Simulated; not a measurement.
## Structure search for In2Sb3O

Method: DFT PBE, scalar-relativistic, plane waves, PAW. All cells share a 420 eV cutoff and Γ-centred k meshes spaced at most about 0.3 Å⁻¹ (about 0.25 or finer for metals, 2π included). No spin polarisation.

Formation energies are uncorrected and refer to the elements' standard structures at the same level (O₂ as a molecule).

Temperature and zero-point effects are left out. Only the structures computed here compete, so a lower one can exist. The k mesh leaves some 4 meV/atom of noise in the energy of each metallic cell. Weakly bound directions are ill-defined at this level, which has no dispersion term (P4mm), and this can change margins and order among such cells. These runs have no spin–orbit coupling, which can matter for Sb.

Invented guesses were relaxed alike, and ends that match in structure were merged. ΔE counts from the first row. Coordination counts In or Sb atoms around O (for each partner element, those within 1.25 times its shortest distance or 1.15 times the sum of covalent radii, where it is the nearest in units of that sum or under 1.3; a plus sign parts groups by distance over the sum of covalent radii; the shortest distance is added where it exceeds 1.18 times the sum of covalent radii). The ends were matched against large subsets of the Crystallography Open Database and the Materials Project, so a missing match doesn't prove that a structure is unreported.

| # | reached from | type and space group | atoms | Å³/atom | coordination | ΔE (meV/atom) | gap on mesh (eV) | in databases |
| --- | --- | --- | --- | --- | --- | --- | --- | --- |
| 1 | a cell proposed by chemical analogy | P-4m2 (No. 115) | 6 | 26.3 | O 4 | 0 | 0.00 | no match |
| 2 | a cell proposed by chemical analogy | P-3m1 (No. 164) | 6 | 31.0 | O 2 | 38 | 0.00 | no match |
| 3 | Li2ZnGe3 type (P3m1) | P3m1 (No. 156) | 6 | 27.5 | O 1+3 | 44 | 0.00 | no match |
| 4 | a cell proposed by chemical analogy | P-3m1 (No. 164) | 6 | 24.7 | O 6 from 2.6 Å | 57 | 0.00 | no match |
| 5 | Zr2Ga3Cu type (Cm) | Cm (No. 8) | 6 | 25.2 | O 1+3+1 | 58 | 0.00 | no match |
| 6 | random cell | P4mm (No. 99) | 6 | 26.6 | O 4 | 75 | 0.00 | no match |

The lowest: Space group P-4m2 (No. 115), tetragonal, a = 3.881 Å, c = 10.481 Å. In is surrounded by 2 O at 2.29 Å and 2 Sb at 3.00 Å; Sb on a site of symmetry 2mm has 2 In at 3.00 Å, 4 Sb at 3.25 Å, 1 Sb at 3.48 Å and 4 Sb at 3.88 Å; around Sb on a site of symmetry -4m2 lie 8 Sb at 3.25 Å; O is surrounded by 4 In at 2.29 Å. Its energy over the elements is −0.19 eV/atom. It lies below the elements, which doesn't yet make it stable against other compounds or structures. An observed structure of this formula, if there is one, may be missing.

```yaml
crystal:
  lattice:
    - [3.88128, 0.00000, 0.00000]
    - [0.00000, 3.88128, 0.00000]
    - [0.00000, 0.00000, 10.48100]
  atoms:
    - { symbol: In, position: [0.50000, 0.00000, 0.88449] }
    - { symbol: In, position: [0.00000, 0.50000, 0.11551] }
    - { symbol: Sb, position: [0.50000, 0.50000, 0.33408] }
    - { symbol: Sb, position: [0.50000, 0.50000, 0.66592] }
    - { symbol: Sb, position: [0.00000, 0.00000, 0.50000] }
    - { symbol: O, position: [0.00000, 0.00000, 0.00000] }
```

The second: Space group P-3m1 (No. 164), trigonal, a = 4.381 Å, c = 11.186 Å. In has 1 O at 1.99 Å, 3 Sb at 3.05 Å and 1 Sb at 3.60 Å; around Sb on a site of symmetry 3m lie 3 In at 3.05 Å and 3 Sb at 3.15 Å; around Sb on a site of symmetry -3m lie 6 Sb at 3.15 Å and 2 In at 3.60 Å; O has 2 In at 1.99 Å. Counting In or Sb atoms around O, the first has O 4 and the second has O 2. Cells relaxed within their symmetry can be saddle points.

Space group P-3m1 (No. 164). a = 4.381 Å, b = 4.381 Å, c = 11.186 Å, α = 90.00°, β = 90.00°, γ = 120.00°
```
atom  site  symmetry       x       y       z
  In    2c       3m.  0.0000  0.0000  0.1783
  Sb    2d       3m.  0.6667  0.3333  0.6686
  Sb    1b      -3m.  0.0000  0.0000  0.5000
   O    1a      -3m.  0.0000  0.0000  0.0000
```

Some types were kept out of the candidates beforehand, so the set may lack a known form.
